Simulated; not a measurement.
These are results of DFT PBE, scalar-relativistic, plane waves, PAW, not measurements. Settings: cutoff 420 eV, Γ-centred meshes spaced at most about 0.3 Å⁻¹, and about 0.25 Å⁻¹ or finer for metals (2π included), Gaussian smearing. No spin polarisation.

All energies are static (0 K, no zero-point motion).

Compare these two cells of Li2AlO2, each relaxed at this level.

A. Space group Immm (No. 71), orthorhombic, a = 2.752 Å, b = 4.057 Å, c = 9.046 Å. Li has 4 O at 2.01–2.09 Å; Al is surrounded by 4 O at 1.88 Å; O has 2 Al at 1.88 Å and 4 Li at 2.01–2.09 Å.

B. Space group P-3m1 (No. 164), trigonal, a = 2.834 Å, c = 7.471 Å. Li has 3 O at 2.14 Å; Al has 6 O at 1.93 Å; O has 3 Al at 1.93 Å and 3 Li at 2.14 Å.

Problem. Which is lower in energy, and by how much?

Solution. B is lower, by 137 meV/atom. A has space group Immm (No. 71), 10.1 Å³/atom and no gap on its mesh; B has space group P-3m1 (No. 164), 10.4 Å³/atom and no gap. Counting O atoms around Al and Li (those within 1.25 times the shortest such distance or 1.15 times the sum of covalent radii), A has Li 4, Al 4 and B has Li 3, Al 6. Both come from invented guesses.

In Immm, P-3m1 an odd number of electrons in the primitive cell allows no gap without spin; a larger cell or a magnetic state could open one. Cells relaxed within their symmetry can be saddle points.
